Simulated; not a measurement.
# Forms of Si6Ru: one energy to predict

All numbers below come from DFT PBE, scalar-relativistic, plane waves, PAW. All cells share a 420 eV cutoff and Γ-centred k meshes spaced about 0.3 Å⁻¹ or finer (0.25 for metals, 2π included). No spin polarisation.

These are static total energies at zero pressure. Rows are sorted by volume; energies count from the lowest form computed. Coordination counts Si atoms around Ru (those within 1.25 times the shortest such distance or 1.15 times the sum of covalent radii; a plus sign parts nearer from farther groups).

```csv
row,form,source,atoms,coordination,V (Å³/atom),gap on mesh (eV),ΔE (meV/atom)
1,Fmm2,invented,7,Ru 6+4,14.9,0,116
2,P-62m,invented,7,Ru 6,15.8,0,?
3,P4/mmm,invented,7,Ru 8,16.0,0,64
4,Cmmm,invented,7,Ru 8,17.4,0,0
5,P-3m1,invented,7,Ru 6,19.4,0,134
```

The cell of row 2:

```cif
data_structure
_symmetry_space_group_name_H-M 'P 1'
_symmetry_Int_Tables_number 1
_cell_length_a 4.7257
_cell_length_b 4.7257
_cell_length_c 5.7013
_cell_angle_alpha 90.000
_cell_angle_beta 90.000
_cell_angle_gamma 120.000
_cell_volume 110.26
loop_
_atom_site_label
_atom_site_type_symbol
_atom_site_fract_x
_atom_site_fract_y
_atom_site_fract_z
_atom_site_occupancy
Si1 Si 0.63215 0.00000 0.28751 1
Si2 Si 0.00000 0.63215 0.28751 1
Si3 Si 0.36785 0.36785 0.28751 1
Si4 Si 0.63215 0.00000 0.71249 1
Si5 Si 0.00000 0.63215 0.71249 1
Si6 Si 0.36785 0.36785 0.71249 1
Ru1 Ru 0.00000 0.00000 0.00000 1
```

Question: How far above the lowest form does the open row lie?

Answer: 134 meV/atom, which puts it level, within the accuracy, with row 5, the highest in the table. Counting Si atoms around Ru, row 2 has Ru 6 and the lowest form (row 4) has Ru 8. Row 2 holds Si–Si pairs (shortest 2.42 Å); the lowest form (row 4) holds Si–Si bonds in all directions (shortest 2.42 Å).

An observed structure of this formula, if there is one, may be missing.

For metals, differences of a few meV/atom aren't resolved. Cells relaxed within their symmetry can be saddle points. Some types were kept out of the candidates beforehand, so the set may lack a known form.

At 134 meV/atom, the trigonal-prismatic P-62m form is not competitive with the Cmmm form. Density doesn't set the order, since the lowest energy falls at an intermediate volume and both the densest and the most open cells lie well above it. The two forms with eight Si around Ru are the lowest, but the silicon framework changes along with the coordination, so the Ru environment can't be credited alone.

The shortest Si–Si distance is 2.42 Å in both P-62m and Cmmm, so the penalty probably comes from how the bonds connect rather than from the strength of the shortest one. In P-62m each Si has a single close Si partner, along the c axis, while its in-plane Si contacts are clearly stretched. So silicon-rich a compound gains much from an extended covalent network, which Cmmm appears to combine better with Ru d–Si p bonding.

The ranking doesn't show that any of these forms would survive decomposition into Ru2Si3 and elemental silicon.

Timing: 10 of the runs behind this (PBE cell relaxation; inputs of 7 atoms) took 13 s to 3.7 min of wall time each (median 63 s), on one thread of AMD EPYC 7R43 (Zen 3). Launch command: `dft run input.yaml --threads 1 --pin off --max-ram 2560MiB --backend cpu --events-out ev --progress --plain --runs-dir out`. The hosts were shared, and the program was a development build.
